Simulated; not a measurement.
The calculation used an electronic-structure code, DFT PBE, scalar-relativistic, plane waves, PAW. Settings: cutoff 420 eV, Γ-centred meshes spaced at most about 0.3 Å⁻¹, and about 0.25 Å⁻¹ or finer for metals (2π included), Gaussian smearing. No spin polarisation.

All energies are static (0 K, no zero-point motion).

Compare these two cells of SbS5, each relaxed at this level.

A.

```
Sb S
1.0
     2.36580   -6.04067    0.00000
     2.36580    6.04067    0.00000
     0.00000    0.00000    4.03434
Sb S
1 5
Direct
  0.00000 0.00000 0.00000
  0.36664 0.63336 0.00000
  0.63336 0.36664 0.00000
  0.50000 0.50000 0.50000
  0.76620 0.23380 0.50000
  0.23380 0.76620 0.50000
```

B.

```
Sb S
1.0
     3.45325    1.99374    3.57622
    -3.45325    1.99374    3.57622
     0.00000   -3.98747    3.57622
Sb S
1 5
Direct
  0.50000 0.50000 0.50000
  0.50000 0.50000 0.00000
  0.21569 0.21569 0.21569
  0.00000 0.50000 0.50000
  0.50000 0.00000 0.50000
  0.78431 0.78431 0.78431
```

Question: Which is lower in energy, and by how much?

Answer: B is lower, by 277 meV/atom. A has space group Cmmm (No. 65), 19.2 Å³/atom and no gap on its mesh; B has space group R-3m (No. 166), 24.6 Å³/atom and no gap. Counting S atoms around Sb (those within 1.25 times the shortest such distance or 1.15 times the sum of covalent radii, 1.27 where that leaves under three; a plus sign parts nearer from farther groups), A has Sb 8+4 and B has Sb 6+2. A holds S–S chains (shortest 2.40 Å); B holds S–S nets (shortest 2.36 Å). The lower one is the more open, so pressure narrows the difference. Even the lower one lies +0.25 eV/atom against the reference forms of the elements (uncorrected), so neither is stable at this level. Both come from invented guesses.

These runs have no spin–orbit coupling, which can matter for Sb. In Cmmm, R-3m an odd number of electrons in the primitive cell allows no gap without spin; a larger cell or a magnetic state could open one. Cells relaxed within their symmetry can be saddle points.
